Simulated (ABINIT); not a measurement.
A calculation with ABINIT 10.8.3 (patched build) of TePd (ASE script, Cartesian positions):

File run.py:

```python
import json, os
import numpy as np
from ase.units import GPa
from ase.calculators.abinit import Abinit, AbinitProfile
from ase.io import read

atoms = read('TePd.xyz')

profile = AbinitProfile(command='abinit', pp_paths=[os.path.abspath('pseudos')])
params = dict(
    pps='pawxml', xc='PBE',
    ecut=598.6505,
    pawecutdg=1197.301,
    pawxcdev=0,
    kptopt=1,
    ngkpt=[7, 7, 7],
    nshiftk=1,
    shiftk=[0.0, 0.0, 0.0],
    ixc=11,
    nband=16,
    occopt=3,
    tsmear=0.05,
    nstep=100,
    tolvrs=1e-09,
    prtwf=0,
    prtden=0,
)

atoms.calc = Abinit(profile=profile, directory='run', **params)
energy = atoms.get_potential_energy()
forces = atoms.get_forces()
stress = atoms.get_stress()
print(f'energy {energy:.6f} eV')
print('forces (eV/A)')
print(np.round(forces, 5))
print('stress (GPa, Voigt, tension positive)', np.round(stress / GPa, 4))
json.dump(dict(energy=energy, forces=forces.tolist(), stress=stress.tolist(), cell=atoms.cell.tolist(), frac=atoms.get_scaled_positions(wrap=False).tolist()), open('results.json', 'w'))
```

Contents of TePd.xyz:

```xyz
2
Lattice="0.0000000000 3.3105989600 3.3105989600 3.3105989600 0.0000000000 3.3105989600 3.3105989600 3.3105989600 0.0000000000" Properties=species:S:1:pos:R:3 pbc="T T T"
Pd     0.0000000000      0.0000000000      0.0000000000
Te     1.6552994800      1.6552994800      1.6552994800
```

Potentials or basis: JTH PAW PBE v2.0.

Launch:

```console
$ python run.py
```

Measurements of this composition are mostly on another form, of space group No. 194.

Question: Write the same calculation in another form: native input, structure from a POSCAR.

Answer: As run:

File run.abi:

```
# Pseudopotentials
pp_dirpath "./"
pseudos "Pd.GGA_PBE-JTH.xml, Te.GGA_PBE-JTH.xml"

# Structure
structure "poscar:POSCAR"
natom 2

# Plane-wave basis
ecut 22.0
pawecutdg 44.0
pawxcdev 0

# k points
kptopt 1
ngkpt 7 7 7
nshiftk 1
shiftk 0.0 0.0 0.0

# Exchange and correlation
ixc 11

# Bands and occupations
nband 16
occopt 3
tsmear 0.00183747

# SCF cycle
nstep 100
tolvrs 1.0e-9

# Output
iomode 3
prtwf 0
prteig 0
prtebands 0
enunit 2
prtden 1
prtvha 1
prtvclmb 1
prtpot 1
```

The input POSCAR:

```
TePd
1.0
    0.0000000000      3.3105989600      3.3105989600
    3.3105989600      0.0000000000      3.3105989600
    3.3105989600      3.3105989600      0.0000000000
Pd Te
1 1
Direct
    0.0000000000      0.0000000000      0.0000000000  Pd
    0.2500000000      0.2500000000      0.2500000000  Te
```

Potentials or basis: JTH PAW PBE v2.0.

Command:

```bash
$ abinit run.abi > log 2>&1
```

Both were run:

|  | ASE script, Cartesian positions | native input, structure from a POSCAR |
| --- | --- | --- |
| Pressure | -8.7 GPa | -8.7 GPa |
| Band gap on the k mesh | none (metal or under the smearing width) | none (metal or under the smearing width) |
| Valence electrons inside the program's atomic spheres | Pd 16.65; Te 3.00 | Pd 16.65; Te 3.00 |

Keys that steer only the numerical path or the files written may differ.

Time and hardware: two timed runs behind this (PBE single point; inputs of 2 atoms) needed 39 s of wall time each, on one thread of Arm Neoverse V2. The hosts were shared with other jobs.
